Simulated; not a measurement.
Ga, dhcp: geometry optimisation

Level of theory: DFT, PBE, plane waves (420 eV) with PAW, scalar-relativistic.

k-point mesh 12×12×4, Fermi-Dirac smearing 0.1 eV, no spin polarisation. Cell and atoms relax.

Starting structure:

```xyz
4
Lattice="3.0261 0.0000 0.0000 -1.5131 2.6207 0.0000 0.0000 0.0000 9.8833" Properties=species:S:1:pos:R:3 pbc="T T T"
Ga    0.0000    0.0000    0.0000
Ga    0.0000    0.0000    4.9417
Ga    0.0000    1.7471    2.4708
Ga    1.5131    0.8736    7.4125
```

**Question.** What cell does the relaxation end in?

**Answer.** P6_3/mmc with a = 2.994 Å, c = 9.776 Å (c/a = 3.265); 18.97 Å³ per atom against 19.59 at the start (-3.2 %).

**Question.** How much energy does the relaxation gain?

**Answer.** 2.9 meV per atom.

Path of the relaxation (the plane waves are chosen anew near the end, which can shift the energy a little):

```tsv
step	E − E(final) (meV/atom)	V (Å³/atom)	P (GPa)	max force (eV/Å)
0	2.91	19.595	-1.45	0.000
1	-0.18	18.946	0.07	0.000
2	-0.18	18.973	0.00	0.000
3	0.00	18.973	0.00	0.000
```

The PBE relaxation behind this (4 atoms in its input) took 36 s on one thread (processor not recorded). The program was a development build.
